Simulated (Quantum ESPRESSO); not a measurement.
NaTeRh:

```
CELL_PARAMETERS angstrom
3.64537 0.00000 0.00000
-1.82269 3.15699 0.00000
0.00000 0.00000 5.05411
ATOMIC_POSITIONS crystal
Na 0.33333 0.66667 0.23782
Te 0.00000 0.00000 0.01287
Rh 0.66667 0.33333 0.74931
```

The cell was built by a generator and needn't be a form met in nature.

Base run:

| Property | Result |
| --- | --- |
| Program | Quantum ESPRESSO 7.5 |
| Functional | PBE |
| Potentials or basis | SSSP 1.3 efficiency PBE |
| Cutoff | 816 eV |
| Density cutoff | 5987 eV |
| k mesh | 8 × 8 × 5 |
| Occupations | fermi-dirac, width 0.05 eV |
| Spin | no spin polarisation |

Its results: band gap on the k mesh none (metal or under the smearing width); pressure 29.9 GPa; largest force 4.987 eV/Å.

**Question.** The run is repeated on the same cell with these changes: potentials or basis from SSSP 1.3 efficiency PBE to unnamed-code NC SR PBE; cutoff from 816 eV to 1197 eV; density cutoff from 5987 eV to 4789 eV; occupations from fermi-dirac, width 0.05 eV to methfessel-paxton, width 0.2 eV; valence electrons from 32 to 42. What comes out?

**Answer.** Band gap on the k mesh none (metal or under the smearing width); pressure 28.1 GPa; largest force 4.898 eV/Å.

Caveats: the pressure on the cell as given is tens of GPa; forces of over 1 eV/Å show positions far from the minimum, so gaps and moduli don't describe the material at rest.

Timing: of two timed runs behind this (PBE single point; inputs of 3 atoms), the shorter needed 40 s of wall time and the longer 1.9 min, on one thread of Intel Xeon Platinum 8488C (Sapphire Rapids). The hosts were shared, so the times are rough.
